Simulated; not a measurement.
# 4 guesses for Be2CdTe3 and where they end

Level of theory: DFT PBE, scalar-relativistic, plane waves, PAW. All cells share a 420 eV cutoff and Γ-centred k meshes spaced about 0.3 Å⁻¹ or finer (0.25 for metals, 2π included). No spin polarisation in the final relaxations.

Each guess was relaxed in cell and atoms at zero pressure, within the symmetry of its start. All energies are static (0 K, no zero-point motion). Coordination counts Te atoms around Be and Cd (those within 1.25 times the shortest such distance or 1.15 times the sum of covalent radii, 1.27 where that leaves under three).

```tsv
guess	made from	start group	V start (Å³/atom)	end group	V end (Å³/atom)	coordination at the end	gap on mesh (eV)	E over the lowest end (meV/atom)
1	a cell proposed by chemical analogy	I-4m2	23.1	I-4m2	26.7	Be 4, Cd 4	1.81	30
2	a cell proposed by chemical analogy	P3m1	23.1	P3m1	26.8	Be 4, Cd 4	1.52	64
3	a cell proposed by chemical analogy	Cmc2_1	23.2	Cmc2_1	26.4	Be 4, Cd 4	1.95	0
4	a cell proposed by chemical analogy	Imm2	23.2	?	?	?	?	?
```

Guess 4 as it starts:

```
Be Cd Te
1.0
    -2.01500    6.05000    2.85000
     2.01500   -6.05000    2.85000
     2.01500    6.05000   -2.85000
Be Cd Te
2 1 3
Cartesian
  0.0000 8.0671 0.0000
  0.0000 4.0329 0.0000
  0.0000 0.0000 0.0000
  0.0000 2.0171 4.2750
  2.0150 4.0329 1.4250
  2.0150 0.0000 1.4250
```

Task: Predict the end of this guess and its energy over the lowest end.

Result: It ends in Be and Cd ordered on zinc blende sites, space group Imm2 (No. 44), with a = 4.170 Å, b = 12.617 Å, c = 6.046 Å, 26.5 Å³/atom and a gap of 1.76 eV; its coordination is Be 4, Cd 4. It lies 10 meV/atom over the lowest end, above guess 3 and below guess 1. Counting Te atoms around Be and Cd, this end and the lowest (guess 3) both have Be 4, Cd 4.

```cif
data_structure
_symmetry_space_group_name_H-M 'Imm2'
_symmetry_Int_Tables_number 44
_cell_length_a 4.1699
_cell_length_b 12.6166
_cell_length_c 6.0462
_cell_angle_alpha 90.000
_cell_angle_beta 90.000
_cell_angle_gamma 90.000
_cell_volume 318.09
loop_
_atom_site_label
_atom_site_type_symbol
_atom_site_symmetry_multiplicity
_atom_site_Wyckoff_symbol
_atom_site_fract_x
_atom_site_fract_y
_atom_site_fract_z
_atom_site_occupancy
Be1 Be 4 d 0.50000 0.17121 0.49964 1
Cd1 Cd 2 a 0.00000 0.00000 0.99319 1
Te1 Te 4 d 0.00000 0.18480 0.72491 1
Te2 Te 2 b 0.50000 0.00000 0.30770 1
```

Energies over the elements count from the elements' standard structures at the same level, with no fitted energy shifts.

Task: Is the lowest end bound against the elements?

Result: Yes: its formation energy is −0.371 eV/atom. A negative formation energy is needed for stability but isn't enough: competing phases decide.

These runs have no spin–orbit coupling, which can matter for Te. Kohn–Sham gaps at this level usually fall short of measured ones. The missing spin–orbit coupling can work the other way here. The reference form of Te is held partly by dispersion forces, which this level lacks. With atoms moved at random, Cmc2_1 came back. Without a clear test, and held by symmetry: Imm2, I-4m2 and P3m1. A lower structure may well exist outside this small set. Some structure types and database cells were kept out of the candidates from the start, so a known form may be missing.

Cost: 8 of the runs behind this (PBE cell relaxation; inputs of 6 to 12 atoms) needed 41 s to 5.3 min of wall time each (median 2.7 min), on one thread of Arm Neoverse V2. Launch command: `dft run input.yaml --threads 1 --pin off --max-ram 2560MiB --backend cpu --events-out ev --progress --plain --runs-dir out`. The hosts were shared, and the program was a development build.
